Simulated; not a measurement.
All numbers below come from DFT PBE, scalar-relativistic, plane waves, PAW. Several structures of Bi₂Te₂O₃ were relaxed, and the powder pattern of one of them was computed from 10° to 70° in 2θ (λ = 1.5406 Å; lines under 1 % are left out).

Cu Kα1 powder pattern (kinematic, no thermal factors).
2θ (°) (relative intensity): 12.24 (23), 18.40 (10), 24.61 (43), 28.95 (100), 30.91 (1), 30.91 (58), 33.94 (51), 37.30 (9), 37.83 (8), 42.38 (43), 43.80 (2), 47.45 (18), 50.05 (33), 50.47 (1), 50.47 (3), 51.73 (4), 52.96 (19), 53.77 (4), 56.55 (27), 57.32 (1), 58.85 (8), 58.86 (14), 59.99 (1), 59.99 (9), 61.86 (9), 64.05 (11), 64.40 (3), 64.41 (2), 65.12 (5), 67.62 (11), 68.67 (3)

Question: Which structure gives it?
A. Space group P-3m1 (No. 164), trigonal, a = 3.642 Å, c = 14.455 Å. Bi has 3 O at 2.30 Å and 3 O at 2.64 Å; Te is surrounded by 1 Te at 2.62 Å; around O on a site of symmetry 3m lie 3 Bi at 2.30 Å; 1 more site not described.
B. Space group C2/m (No. 12), monoclinic, a = 11.630 Å, b = 4.302 Å, c = 8.161 Å, β = 121.0°. Around Bi lie 2 O at 2.15–2.17 Å, 2 O at 2.30 Å, 3 Te at 3.54–3.73 Å, 2 Bi at 3.57 Å, 3 Bi at 4.30–4.33 Å and 3 Te at 4.35–4.41 Å; Te is surrounded by 2 Te at 2.85 Å; O on a site of symmetry m has 1 Bi at 2.15 Å, 2 Bi at 2.30 Å and 2 O at 2.66 Å; 1 more site not described.
C. Space group R-3m (No. 166), trigonal, a = 3.664 Å, c = 41.522 Å. Bi has 3 O at 2.31 Å and 3 O at 2.64 Å; around Te lie 3 Te at 2.99 Å; O on a site of symmetry 3m is surrounded by 3 Bi at 2.31 Å; 1 more site not described.

Answer: A. Its strongest line, at 2θ = 28.95°, has d = λ/(2 sin θ) = 3.082 Å and is the (1 0 1) reflection of the conventional P-3m1 cell with a = 3.642 Å, c = 14.455 Å. The others have their strongest lines at 28.1° (B); 32.0° (C).

The cells needn't be stable.
